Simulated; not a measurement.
## Thickness series of a TaN/SiC/MgB2 junction

Wanted: T(E), the conductance and its decay constant for TaN/SiC/MgB2. The lower electrode is TaN rock salt(111), the upper one MgB2 AlB2(0001); the barrier is SiC wurtzite(0001) (whole bilayers). In the first transport cell, after relaxation, the nearest pair of electrode and barrier is Ta–C at 2.13 Å, along the normal, at the lower face and Mg–Si at 2.95 Å, at a slant, at the upper one. All share a net of side 3.108 Å, which strains the lower electrode by -0.6 %, the upper one by +1.2 % and the barrier by +0.6 %, against typed lattice constants near PBE's. The first steps treat the bulk electrodes alone.

Calculated with an electronic-structure code; PBE DFT, plane waves, PAW files, in the first sound run; inputs show where later runs differ.

Report form: the programs' logs are mostly left out.

## 1. Set-up

The structure is trigonal, space group R-3m (No. 166). Conventional cell: a = 3.108 Å, b = 3.108 Å, c = 7.686 Å, α = 90.00°, β = 90.00°, γ = 120.00°. Nearest to Ta lie 6 N at 2.20 Å. Nearest to N lie 6 Ta at 2.20 Å. Farther neighbours and most contacts between anions are not listed.

## 2. The strained electrode, 6 atoms, electrode TaN rock salt(111)

The electrode is held to the junction's net and relaxed along the normal; its spacing is used for the ideal lead layers.

input.yaml reads:

```yaml
crystal:
  lattice:
    - [3.108, 0.0, 0.0]
    - [-1.554, 2.691606955, 0.0]
    - [0.0, 0.0, 7.6855198837]
  atoms:
    - { symbol: Ta, position: [0.0, 0.0, 0.0] }
    - { symbol: "N", position: [0.3333333333, 0.6666666667, 0.1666666667] }
    - { symbol: Ta, position: [0.6666666667, 0.3333333333, 0.3333333333] }
    - { symbol: "N", position: [0.0, 0.0, 0.5] }
    - { symbol: Ta, position: [0.3333333333, 0.6666666667, 0.6666666667] }
    - { symbol: "N", position: [0.6666666667, 0.3333333333, 0.8333333333] }
kpoints:
  mp_grid: { grid: [12, 12, 4] }
scf:
  occupations: { method: fermi_dirac, width: 0.1 }
  max_iter: 150
hamiltonian:
  xc: pbe
relax:
  f_tol: 0.01
  max_steps: 40
  cell: { fix: [a, b, angles] }
```

Run with:

```sh
$ dft run input.yaml --threads 4 --pin off --max-ram 10240MiB --backend cpu --events-out ev --progress --plain --runs-dir out
```

It took 7.1 s on 4 threads of Arm Neoverse V2, shared host; peak memory 0.46 GiB; 27 s of CPU time.

Relaxation path:

```csv
step,energy less that of the first step (eV),largest force component (eV/Å),pressure (GPa),volume (Å³)
1,0.0000,0.0000,1.87,64.29
2,0.0002,0.0000,1.33,64.40
3,0.0001,0.0000,1.46,64.37
4*,-0.0001,0.0000,1.47,64.37
```

Relaxation steps marked * repeat the geometry before them on a plane-wave basis chosen anew for their cell, so energy and pressure can jump there.

The run keeps the 36 symmetry operations that it works with, so distortions that break them were not tested.

```csv
"conventional cell, symmetrised",before,after,change
a (Å),3.108,3.108,+0.0 %
b (Å),3.108,3.108,+0.0 %
c (Å),7.686,7.695,+0.1 %
volume (Å³/atom),10.72,10.73,+0.1 %
```

Final coordinates:

```xyz
6
Lattice="3.1080 0.0000 0.0000 -1.5540 2.6916 0.0000 0.0000 0.0000 7.6947" Properties=species:S:1:pos:R:3 pbc="T T T"
Ta    0.0000    0.0000    0.0000
N     0.0000    1.7944    1.2824
Ta    1.5540    0.8972    2.5649
N     0.0000    0.0000    3.8473
Ta    0.0000    1.7944    5.1298
N     1.5540    0.8972    6.4122
```

Numbers from this step:

| Quantity | Value |
| --- | --- |
| free energy | -30953.7918 eV |
| Fermi energy | 21.48 eV |
| pressure | 1.470 GPa |

The cell grew by 0.1 % in volume.

## 3. Layer spacing of the electrode, 3 atoms, electrode MgB2 AlB2(0001)

System of this step: MgB2. It takes space group P6/mmm (No. 191, hexagonal). Conventional cell: a = 3.108 Å, b = 3.108 Å, c = 3.499 Å, α = 90.00°, β = 90.00°, γ = 120.00°. Nearest to Mg lie 12 B at 2.51 Å. Nearest to B lie 3 B at 1.79 Å and 6 Mg at 2.51 Å. Farther neighbours are not listed.

input.yaml, the sections that differ from step 2:

```yaml
crystal:
  lattice:
    - [3.108, 0.0, 0.0]
    - [-1.554, 2.691606955, 0.0]
    - [0.0, 0.0, 3.4994143322]
  atoms:
    - { symbol: Mg, position: [0.0, 0.0, 0.0] }
    - { symbol: B, position: [0.3333333333, 0.6666666667, 0.5] }
    - { symbol: B, position: [0.6666666667, 0.3333333333, 0.5] }
kpoints:
  mp_grid: { grid: [12, 12, 9] }
# scf, hamiltonian, relax: as in step 2
```

Wall time 1.6 s (4 threads); peak memory 0.32 GiB; 5.2 s of CPU time.

The steps of the relaxation:

```csv
step,energy less that of the first step (eV),largest force component (eV/Å),pressure (GPa),volume (Å³)
1,0.0000,0.0000,-2.77,29.27
2,-0.0002,0.0000,-3.10,29.37
3,-0.0002,0.0000,-3.12,29.37
4*,-0.0003,0.0000,-3.12,29.37
```

Relaxation steps marked * repeat the geometry before them on a plane-wave basis chosen anew for their cell, so energy and pressure can jump there.

Forces are held to the 24 operations that the run works with; a distortion that breaks them can't arise in this run.

```csv
"conventional cell, symmetrised",before,after,change
a (Å),3.108,3.108,+0.0 %
b (Å),3.108,3.108,+0.0 %
c (Å),3.499,3.511,+0.3 %
volume (Å³/atom),9.76,9.79,+0.3 %
```

Final coordinates:

```
Mg B
1.0
     3.10800    0.00000    0.00000
    -1.55400    2.69161    0.00000
     0.00000    0.00000    3.51128
Mg B
1 2
Direct
  0.00000 0.00000 0.00000
  0.33333 0.66667 0.50000
  0.66667 0.33333 0.50000
```

Numbers from this step:

```yaml
free_energy: -2236.0265 eV
fermi_energy: 9.055 eV
pressure: -3.121 GPa
```

## 4. Relaxing the interfaces

System of this step: TaN/SiC/MgB2. The cell holds 18 atoms: 2 N, 2 Ta, 4 C, 4 Si, 2 Mg and 4 B. Cell: a = 3.108 Å, b = 3.108 Å, c = 37.637 Å, α = 90.0°, β = 90.0°, γ = 120.0°. Vacuum lies along c.

Tunnelling depends exponentially on distance, so the interfaces are relaxed first. A short slab in vacuum serves: only the barrier and the layers next to it are taken over, and later cells can add or drop layers in the barrier's middle. The dipole correction removes the field that unlike faces would set up across the vacuum.

input.yaml reads:

```yaml
crystal:
  lattice:
    - [3.108, 0.0, 0.0]
    - [-1.554, 2.691606955, 0.0]
    - [0.0, 0.0, 37.6367780953]
  atoms:
    - { symbol: "N", position: [0.0, 0.0, 0.2125580457] }
    - { symbol: Ta, position: [0.33333333, 0.66666667, 0.2465917767] }
    - { symbol: "N", position: [0.66666667, 0.33333333, 0.2806255077] }
    - { symbol: Ta, position: [0.0, 0.0, 0.3146592387] }
    - { symbol: C, position: [0.0, 0.0, 0.3813493255] }
    - { symbol: Si, position: [0.33333333, 0.66666667, 0.3978509273] }
    - { symbol: C, position: [0.33333333, 0.66666667, 0.4484290075] }
    - { symbol: Si, position: [0.0, 0.0, 0.4649306093] }
    - { symbol: C, position: [0.0, 0.0, 0.5155086896] }
    - { symbol: Si, position: [0.33333333, 0.66666667, 0.5320102913] }
    - { symbol: C, position: [0.33333333, 0.66666667, 0.5825883716] }
    - { symbol: Si, position: [0.0, 0.0, 0.5990899734] }
    - { symbol: Mg, position: [0.33333333, 0.66666667, 0.6479740783] }
    - { symbol: B, position: [0.66666667, 0.33333333, 0.6944633703] }
    - { symbol: B, position: [0.0, 0.0, 0.6944633703] }
    - { symbol: Mg, position: [0.33333333, 0.66666667, 0.7409526623] }
    - { symbol: B, position: [0.66666667, 0.33333333, 0.7874419543] }
    - { symbol: B, position: [0.0, 0.0, 0.7874419543] }
kpoints:
  mp_grid: { grid: [8, 8, 1] }
scf:
  occupations: { method: fermi_dirac, width: 0.1 }
  max_iter: 150
hamiltonian:
  xc: pbe
efield:
  axis: 3
  dipole_correction: true
relax:
  f_tol: 0.04
  max_steps: 60
output:
  forces: true
```

It took 25 s on 4 threads; peak memory 0.88 GiB; 98 s of CPU time.

Step by step:

```csv
step,energy less that of the first step (eV),largest force component (eV/Å)
1,0.0000,5.0605
2,-1.3984,1.3015
3,-1.8997,0.7244
4,-2.0532,0.2227
5,-2.0599,0.1153
6,-2.0613,0.0272
```

Forces are held to the 6 operations that the run works with; a distortion that breaks them can't arise in this run.

The atoms that moved most (Å):

```csv
atom,dx,dy,dz,length
N1,0.000,0.000,0.347,0.347
Mg16,0.000,0.000,0.327,0.327
Si6,0.000,0.000,-0.309,0.309
B15,0.000,0.000,0.296,0.296
Si8,0.000,0.000,-0.290,0.290
B14,0.000,0.000,0.287,0.287
B17,0.000,0.000,0.286,0.286
C7,0.000,0.000,-0.284,0.284
```

This step gave:

* free energy: -28653.1826 eV
* Fermi energy: 4.830 eV
* work function, upper face: 5.846 eV
* work function, lower face: 5.641 eV
* dipole moment: -0.009482 e·Å
* dipole field: -0.005450 V/Å

The largest force component on a free atom ends at 0.027 eV/Å. The work functions of the outer faces are 5.64 and 5.85 eV.

## 5. The open system: T(E)

This step: PBE DFT, plane waves, PAW files; ballistic transmission by layer matching between semi-infinite leads.

System of this step: TaN/SiC/MgB2. The cell holds 45 atoms: 8 Ta, 7 N, 4 C, 4 Si, 8 Mg and 14 B. Its edges and angles: a = 3.108 Å, b = 3.108 Å, c = 69.318 Å, α = 90.0°, β = 90.0°, γ = 120.0°. Regions: left electrode, 15 atoms (8 Ta and 7 N); barrier, 8 atoms (4 C and 4 Si); right electrode, 22 atoms (8 Mg and 14 B). Vacuum lies along c.

The relaxed core is set between ideal electrode layers (this cell holds 8 atomic planes between the electrodes; where that differs from the relaxed slab, whole periods were copied in or cut out without a new relaxation), which the solver continues as semi-infinite leads. A wide energy window on a coarse mesh (12×12) shows where the Fermi level lies against the barrier's bands; the projected density of states shows how far the metals' states reach in.

input.yaml reads:

```yaml
crystal:
  lattice:
    - [3.108, 0.0, 0.0]
    - [-1.554, 2.691606955, 0.0]
    - [0.0, 0.0, 69.3181593303]
  atoms:
    - { symbol: Ta, position: [0.33333333, 0.66666667, 0.1009836393] }
    - { symbol: "N", position: [0.66666667, 0.33333333, 0.119484528] }
    - { symbol: Ta, position: [0.0, 0.0, 0.1379854167] }
    - { symbol: "N", position: [0.33333333, 0.66666667, 0.1564863054] }
    - { symbol: Ta, position: [0.66666667, 0.33333333, 0.174987194] }
    - { symbol: "N", position: [0.0, 0.0, 0.1934880827] }
    - { symbol: Ta, position: [0.33333333, 0.66666667, 0.2119889714] }
    - { symbol: "N", position: [0.66666667, 0.33333333, 0.2304898601] }
    - { symbol: Ta, position: [0.0, 0.0, 0.2489907488] }
    - { symbol: "N", position: [0.33333333, 0.66666667, 0.2674916374] }
    - { symbol: Ta, position: [0.66666667, 0.33333333, 0.2859925261] }
    - { symbol: "N", position: [0.0, 0.0, 0.3044934148] }
    - { symbol: Ta, position: [0.33333333, 0.66666667, 0.3229943035] }
    - { symbol: "N", position: [0.66666667, 0.33333333, 0.3414951922] }
    - { symbol: Ta, position: [0.0, 0.0, 0.3608994785] }
    - { symbol: C, position: [0.0, 0.0, 0.3916103117] }
    - { symbol: Si, position: [0.33333333, 0.66666667, 0.4000598594] }
    - { symbol: C, position: [0.33333333, 0.66666667, 0.4278760846] }
    - { symbol: Si, position: [0.0, 0.0, 0.4367461506] }
    - { symbol: C, position: [0.0, 0.0, 0.4643771517] }
    - { symbol: Si, position: [0.33333333, 0.66666667, 0.4733096063] }
    - { symbol: C, position: [0.33333333, 0.66666667, 0.5009435419] }
    - { symbol: Si, position: [0.0, 0.0, 0.5103720662] }
    - { symbol: Mg, position: [0.33333333, 0.66666667, 0.5440850898] }
    - { symbol: B, position: [0.66666667, 0.33333333, 0.5697620678] }
    - { symbol: B, position: [0.0, 0.0, 0.5697620678] }
    - { symbol: Mg, position: [0.33333333, 0.66666667, 0.5950893211] }
    - { symbol: B, position: [0.66666667, 0.33333333, 0.6204165744] }
    - { symbol: B, position: [0.0, 0.0, 0.6204165744] }
    - { symbol: Mg, position: [0.33333333, 0.66666667, 0.6457438277] }
    - { symbol: B, position: [0.66666667, 0.33333333, 0.671071081] }
    - { symbol: B, position: [0.0, 0.0, 0.671071081] }
    - { symbol: Mg, position: [0.33333333, 0.66666667, 0.6963983343] }
    - { symbol: B, position: [0.66666667, 0.33333333, 0.7217255876] }
    - { symbol: B, position: [0.0, 0.0, 0.7217255876] }
    - { symbol: Mg, position: [0.33333333, 0.66666667, 0.7470528409] }
    - { symbol: B, position: [0.66666667, 0.33333333, 0.7723800942] }
    - { symbol: B, position: [0.0, 0.0, 0.7723800942] }
    - { symbol: Mg, position: [0.33333333, 0.66666667, 0.7977073475] }
    - { symbol: B, position: [0.66666667, 0.33333333, 0.8230346008] }
    - { symbol: B, position: [0.0, 0.0, 0.8230346008] }
    - { symbol: Mg, position: [0.33333333, 0.66666667, 0.8483618541] }
    - { symbol: B, position: [0.66666667, 0.33333333, 0.8736891074] }
    - { symbol: B, position: [0.0, 0.0, 0.8736891074] }
    - { symbol: Mg, position: [0.33333333, 0.66666667, 0.8990163607] }
kpoints:
  mp_grid: { grid: [12, 12, 1] }
scf:
  occupations: { method: fermi_dirac, width: 0.1 }
  max_iter: 150
hamiltonian:
  xc: pbe
output:
  transmission:
    kmesh: [12, 12]
    e_range: [-4, 2]
    de: 0.1
    leads: [[6, 8], [33, 36]]
  dos: { projected: true, e_range: [-6, 5], de: 0.05 }
  write_potential: true
  write_density: true
  volumetric_format: npy
  elf: true
```

The job ended after 2.8 min (4 threads; peak memory 3.9 GiB).

This run has no spin polarisation although its electron count is odd.

This step gave:

```yaml
free_energy: -103279.3842 eV
fermi_energy: 10.26 eV
level_to_which_the_leads_are_filled: 0 eV from the Fermi level
transmission_at_the_fermi_level_a_spin_zone_mean: 0.03155
channels_of_the_lower_lead: 1.875
channels_of_the_upper_lead: 0.8194
potential_step_in_the_lower_lead: 13.1 meV
potential_step_in_the_upper_lead: 18.2 meV
```

One spin. Transmission, zone mean against energy, zero at the Fermi level:

```csv
energy (eV),"transmission, zone mean"
-4.00,0.0137
-3.80,0.0549
-3.70,0.0155
-3.50,0.0461
-3.40,0.0563
-3.20,0.0685
-3.00,0.164
-2.90,0.167
-2.70,0.118
-2.60,0.147
-2.50,0.141
-2.40,0.133
-2.20,0.0858
-2.10,0.146
-1.90,0.0585
-1.80,0.0775
-1.70,0.0251
-1.60,0.0234
-1.40,0.0144
-1.20,0.0123
-1.10,0.0118
-0.90,0.0129
-0.80,0.0145
-0.60,0.0246
-0.40,0.0430
-0.30,0.0442
-0.10,0.0310
0.00,0.0316
0.10,0.0270
0.20,0.0289
0.40,0.00475
0.50,0.00236
0.70,0.00117
0.90,0.00110
1.00,0.00104
1.20,0.00113
1.40,0.00157
1.50,0.00189
1.70,0.00280
1.80,0.00342
2.00,0.00443
```

One spin. Table of open channels, zone mean by energy, zero at the Fermi level:

```csv
energy (eV),lower lead,upper lead
-4.00,0.333,0.757
-3.70,0.396,0.965
-3.40,0.396,1.03
-3.10,0.646,0.861
-2.90,0.729,1.07
-2.60,0.729,1.02
-2.30,0.938,1.02
-2.00,1.03,1
-1.70,1.25,0.882
-1.40,1.38,0.840
-1.10,1.46,0.944
-0.90,1.54,0.903
-0.60,1.58,0.736
-0.30,1.88,0.861
0.00,1.88,0.819
0.30,1.85,0.611
0.60,1.97,0.646
0.90,2.14,0.590
1.10,2.35,0.590
1.40,2.60,0.632
1.70,2.81,0.632
2.00,2.81,0.653
```

Transmission over k1 and k2. At 0.0000 eV from the Fermi level.

Values, 12 rows by 12 columns:
```
0.019 0.016 0.000 0.000 0.000 0.000 0.016 0.019 0.040 0.033 0.033 0.040
0.266 0.000 0.000 0.000 0.000 0.000 0.000 0.000 0.266 0.033 0.000 0.033
0.062 0.000 0.000 0.000 0.000 0.000 0.000 0.000 0.000 0.062 0.033 0.033
0.266 0.000 0.000 0.000 0.000 0.000 0.000 0.000 0.000 0.000 0.266 0.040
0.019 0.000 0.000 0.000 0.000 0.000 0.000 0.000 0.000 0.000 0.000 0.019
0.008 0.016 0.000 0.000 0.000 0.000 0.000 0.000 0.000 0.000 0.000 0.016
0.019 0.019 0.000 0.000 0.000 0.000 0.000 0.000 0.000 0.000 0.000 0.000
0.266 0.040 0.266 0.000 0.000 0.000 0.000 0.000 0.000 0.000 0.000 0.000
0.062 0.033 0.033 0.062 0.000 0.000 0.000 0.000 0.000 0.000 0.000 0.000
0.266 0.033 0.000 0.033 0.266 0.000 0.000 0.000 0.000 0.000 0.000 0.000
0.019 0.040 0.033 0.033 0.040 0.019 0.016 0.000 0.000 0.000 0.000 0.016
0.008 0.019 0.266 0.062 0.266 0.019 0.008 0.019 0.266 0.062 0.266 0.019
```
Columns: k1 (b1) from -0.5 to 0.417; rows upwards: k2 (b2) from -0.5 to 0.417.

Open channels of the lower lead over k1 and k2. At 0.0000 eV from the Fermi level.

Values, 12 rows by 12 columns:
```
1.00 1.00 2.00 2.00 2.00 2.00 1.00 1.00 1.00 2.00 2.00 1.00
1.00 2.00 1.00 2.00 1.00 2.00 1.00 2.00 1.00 2.00 0.00 2.00
2.00 2.00 2.00 3.00 3.00 3.00 3.00 2.00 2.00 2.00 2.00 2.00
1.00 2.00 1.00 3.00 3.00 3.00 3.00 3.00 1.00 2.00 1.00 1.00
1.00 2.00 2.00 3.00 3.00 3.00 3.00 3.00 3.00 2.00 2.00 1.00
1.00 1.00 1.00 3.00 3.00 3.00 3.00 3.00 3.00 3.00 1.00 1.00
1.00 1.00 2.00 2.00 3.00 3.00 3.00 3.00 3.00 3.00 2.00 2.00
1.00 1.00 1.00 2.00 1.00 3.00 3.00 3.00 3.00 3.00 1.00 2.00
2.00 2.00 2.00 2.00 2.00 2.00 3.00 3.00 3.00 3.00 2.00 2.00
1.00 2.00 0.00 2.00 1.00 2.00 1.00 2.00 1.00 2.00 1.00 2.00
1.00 1.00 2.00 2.00 1.00 1.00 1.00 2.00 2.00 2.00 2.00 1.00
1.00 1.00 1.00 2.00 1.00 1.00 1.00 1.00 1.00 2.00 1.00 1.00
```
Columns: k1 (b1) from -0.5 to 0.417; rows upwards: k2 (b2) from -0.5 to 0.417.

Open channels of the upper lead over k1 and k2. At 0.0000 eV from the Fermi level.

Values, 12 rows by 12 columns:
```
2.00 1.00 0.00 0.00 0.00 0.00 1.00 2.00 2.00 2.00 2.00 2.00
2.00 0.00 0.00 0.00 0.00 0.00 0.00 0.00 2.00 2.00 2.00 2.00
2.00 0.00 0.00 0.00 0.00 0.00 0.00 0.00 0.00 2.00 2.00 2.00
2.00 0.00 0.00 0.00 0.00 0.00 0.00 0.00 0.00 0.00 2.00 2.00
2.00 0.00 0.00 0.00 0.00 1.00 1.00 0.00 0.00 0.00 0.00 2.00
2.00 1.00 0.00 0.00 0.00 1.00 0.00 1.00 0.00 0.00 0.00 1.00
2.00 2.00 0.00 0.00 0.00 0.00 1.00 1.00 0.00 0.00 0.00 0.00
2.00 2.00 2.00 0.00 0.00 0.00 0.00 0.00 0.00 0.00 0.00 0.00
2.00 2.00 2.00 2.00 0.00 0.00 0.00 0.00 0.00 0.00 0.00 0.00
2.00 2.00 2.00 2.00 2.00 0.00 0.00 0.00 0.00 0.00 0.00 0.00
2.00 2.00 2.00 2.00 2.00 2.00 1.00 0.00 0.00 0.00 0.00 1.00
2.00 2.00 2.00 2.00 2.00 2.00 2.00 2.00 2.00 2.00 2.00 2.00
```
Columns: k1 (b1) from -0.5 to 0.417; rows upwards: k2 (b2) from -0.5 to 0.417.

Projected DOS an atom over height of the atomic layer and energy from the Fermi level. Layers: Ta N Ta N Ta N Ta N Ta N Ta N Ta N Ta C Si C Si C Si C Si Mg B2 Mg B2 Mg B2 Mg B2 Mg B2 Mg B2 Mg B2 Mg; projections on atoms miss part of the total, and the computed bands can run out at the top of the range; a column is the mean of 3 neighbouring layers, the last of those left over.

Ten even steps from '0' (0.00 states/eV) to '9' (1.23 states/eV), each cell a mean:
```
5454623211111
5343612211110
4333622100101
5585512210000
8585800110001
9585800100000
9595600000001
7364500000001
6352500000001
4232500011102
5242500121212
6232311321112
4222321121212
3121352221212
2121353231312
2111244221212
1010144321212
0000132221212
0000033221211
0111132211101
2323322211101
4434522110101
```
Columns: height of the atomic layer (Å) from 8.28 to 61.4 (not evenly spaced); rows upwards: energy from the Fermi level (eV) from -6 to 5.

Electrostatic potential energy in the ca plane at fractional y = 0.667, with atoms of Ta and N and Si and C and Mg within 0.2 Å of it. With pseudopotentials it is smooth inside the atoms' cores, unlike the true potential.

Ten even steps from '0' (-54 eV) to '9' (12 eV), each cell a mean:
```
76789999899998766899999999999888999999999998
66688999999998766899999999999888999999999998
77889987778999878899998899999989999988999999
88999864236899999999975468986799999754689867
99999840004799999999851027830289998410278302
99999840004799999999840026820279998400277202
99999863136899999999974358975799999743589757
87889987678999888899998889999999999988899999
```
Columns run along c (16.0 Å, from fractional 0.28 to 0.51 of the cell; values clipped at the 3rd and 97th percentile), rows up along a (3.1 Å). Atoms in or near the plane, at fractional coordinates: Ta at (0.32, 0.33), Si at (0.40, 0.33), C at (0.43, 0.33), Si at (0.47, 0.33), C at (0.50, 0.33).

Valence density in the ca plane at fractional y = 0.667, with atoms of Ta and N and Si and C and Mg within 0.2 Å of it. It is the smooth field of the valence electrons, not physical close to the nuclei.

Ten steps, logarithmic in the rise over the least value, from '0' (0 e/Å³) to '9' (20 e/Å³), each cell a mean:
```
00011110112210000111100000001222210000123211
00011110112210000111100000001232210000123211
00122210012221001222100000001122100000112210
12333310011211123332100014410011002441001000
23444310001101234443100059950000017984000002
23444310001001234443100069950000017994000002
22344310011211223443100025520000003551000001
11122210012221111222100000001122100000112110
```
Columns run along c (16.0 Å, from fractional 0.41 to 0.64 of the cell), rows up along a (3.1 Å). Atoms in or near the plane, at fractional coordinates: C at (0.43, 0.33), Si at (0.47, 0.33), C at (0.50, 0.33), Mg at (0.54, 0.33), Mg at (0.60, 0.33).

ELF in the ca plane at fractional y = 0.667, with atoms of Ta and N and Si and C and Mg within 0.2 Å of it. It is the smooth field of the valence electrons, not physical close to the nuclei.

Ten even steps from '0' (0.08) to '9' (0.89), each cell a mean:
```
11112312564112465213301467762002453234677520
01113312564112465213301467762002443234677520
25421112431121244101101357863236886313688632
78862111212676212123321246633677897301466337
83585211116526511246752121114995157300221149
72485211117516611247752121125995057300211259
88873111113776311123431245534787787301465347
36521102431231133112101357863346897313688633
```
Columns run along c (16.0 Å, from fractional 0.26 to 0.49 of the cell), rows up along a (3.1 Å). Atoms in or near the plane, at fractional coordinates: N at (0.27, 0.33), Ta at (0.32, 0.33), Si at (0.40, 0.33), C at (0.43, 0.33), Si at (0.47, 0.33).

At the Fermi level the transmission is 0.032, as a zone mean for one spin on this coarse mesh. At the Fermi level the layers of this cell's barrier hold from 0.0066 to 0.070 states an eV and atom. In the worse lead the potential repeats within 18 meV, which the program lets pass.

(Continued in part 2 of 3.)

[Logs are printed without paths, hosts, clocks, repeated set-up lines and the standing remarks that a program may print on its own settings, such as how far it seeks lower states.]

[Hosts, paths, dates, database ids (printed as entryN), source tags and the programs' standing remarks are cut or masked in the printed files.]
